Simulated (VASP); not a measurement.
# A VASP 6.6.1 single-point calculation on LiBr

INCAR

```
LWAVE = .FALSE.
LREAL = .FALSE.
ENCUT = 520
NELM = 91
IBRION = -1
ISMEAR = 1
ISIF = 2
LCHARG = .FALSE.
PREC = Accurate
ISPIN = 2
NBANDS = 12
MAGMOM = 0.5 0.5
LASPH = .TRUE.
NSW = 0
EDIFF = 1E-7
SIGMA = 0.2
GGA = PE
```

KPOINTS

```
KPOINTS created by Atomic Simulation Environment
0
Gamma
8 8 8
0 0 0
```

POSCAR

```
Li Br
 1.0000000000000000
     0.0000000000000000    2.7943563436000001    2.7943563436000001
     2.7943563436000001    0.0000000000000000    2.7943563436000001
     2.7943563436000001    2.7943563436000001    0.0000000000000000
 Li  Br
   1   1
Cartesian
  0.0000000000000000  0.0000000000000000  0.0000000000000000
  2.7943563436000001  2.7943563436000001  2.7943563436000001
```

The recommended PBE PAW datasets give the neutral cell 10 valence electrons.

Command

```
mpirun -np 1 vasp_std
```

OSZICAR

```
N       E                     dE             d eps       ncg     rms          rms(c)
DAV:   1     0.419282949385E+02    0.41928E+02   -0.35553E+03  1392   0.703E+02
DAV:   2    -0.378309555979E+01   -0.45711E+02   -0.43882E+02  1720   0.134E+02
DAV:   3    -0.633182490228E+01   -0.25487E+01   -0.25421E+01  1864   0.335E+01
DAV:   4    -0.640200364393E+01   -0.70179E-01   -0.70153E-01  1904   0.531E+00
DAV:   5    -0.640260568068E+01   -0.60204E-03   -0.60203E-03  1824   0.482E-01    0.523E+00
DAV:   6    -0.657732245648E+01   -0.17472E+00   -0.20077E-01  2016   0.241E+00    0.246E+00
DAV:   7    -0.662773573116E+01   -0.50413E-01   -0.44262E-02  1480   0.150E+00    0.946E-01
DAV:   8    -0.663400082545E+01   -0.62651E-02   -0.18771E-02  1512   0.980E-01    0.373E-01
DAV:   9    -0.663623651340E+01   -0.22357E-02   -0.19931E-03  1596   0.392E-01    0.152E-01
DAV:  10    -0.663671813109E+01   -0.48162E-03   -0.80123E-04  1628   0.218E-01    0.514E-02
DAV:  11    -0.663682911338E+01   -0.11098E-03   -0.93479E-05  1588   0.906E-02    0.275E-02
DAV:  12    -0.663683470679E+01   -0.55934E-05   -0.31330E-05  1548   0.483E-02    0.124E-02
DAV:  13    -0.663684416677E+01   -0.94600E-05   -0.96117E-06  1532   0.302E-02    0.496E-03
DAV:  14    -0.663684549188E+01   -0.13251E-05   -0.36246E-07  2008   0.500E-03    0.917E-04
DAV:  15    -0.663684573857E+01   -0.24669E-06   -0.71696E-08  1580   0.261E-03    0.444E-04
DAV:  16    -0.663684582605E+01   -0.87474E-07   -0.32798E-08  1500   0.170E-03
   1 F= -.66368458E+01 E0= -.66383522E+01  d E =0.451910E-02  mag=    -0.0000
```

It converged. Results: pressure -1.0 GPa; magnetic moment of the cell 0.00 μB.

On sound settings PBE gives a gap of 4.75 eV on its mesh and a pressure of -1.0 GPa for the intended cell.

The run took about 17 s on one core of a shared host (Intel Xeon 6975P-C) and held 0.19 GiB at most.
